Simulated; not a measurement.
This guess for Ru2C is about to be relaxed.

```xyz
6
Lattice="2.9000 0.0000 0.0000 -1.4500 2.5115 0.0000 0.0000 0.0000 10.3800" Properties=species:S:1:pos:R:3 pbc="T T T"
Ru    0.0000    1.6743    4.0482
Ru    0.0000    1.6743    1.1418
Ru    1.4500    0.8372    6.3318
Ru    1.4500    0.8372    9.2382
C     1.4500    0.8372    2.5950
C     0.0000    1.6743    7.7850
```

Method: DFT PBE, scalar-relativistic, plane waves, PAW. Cutoff 420 eV, Gaussian smearing, Γ-centred meshes. Cell and atoms relax first on a coarse mesh, the cell is then made exact in the group found at 0.06 to 0.08 Å, and last on a converged mesh; the steps can't lower the symmetry of their start. No spin polarisation.

A guess keeps its type if space group and coordination stay and the shape of the cell changes little (axis ratios within about 15 %, angles within 6°); the volume may change.

**Question.** Will the relaxed cell still be of the starting type?

**Answer.** It keeps its type. The symmetry stays P6_3/mmc (No. 194). The end has the anti-2H molybdenite type. The volume per atom shrinks by 11.2 %, from 12.6 to 11.2 Å³. The shortest distance goes from 2.22 Å (Ru–C) to 2.11 Å (Ru–C). The ratio c/a of the conventional cell changes by a factor of 1.00. Counting neighbours within 15 % of an atom's shortest distance, the start has C 6, Ru 3 and the end C 6, Ru 3.

The last run used a 12×12×4 mesh (in the run's order of axes) for its 6-atom cell and Gaussian smearing of 0.10 eV. A structure relaxed within its symmetry needn't be a true minimum. Another cell of the same search, in Pbcn, lies 30 meV/atom lower, so this cell isn't the stable form at this level.

Wall time of the runs, where recorded: PBE single point (6 atoms), 15 s; PBE cell relaxation (3 runs, 6 to 12 atoms), 17 s to 7.4 min each. They ran on one thread of Intel Xeon Platinum 8259CL (Skylake/Cascade Lake). Launch command: `dft run input.yaml --threads 1 --pin off --max-ram 2560MiB --backend cpu --events-out ev --progress --plain --runs-dir out`. Each time covers all that its run computed. The hosts were shared with other jobs. The program was a development build.
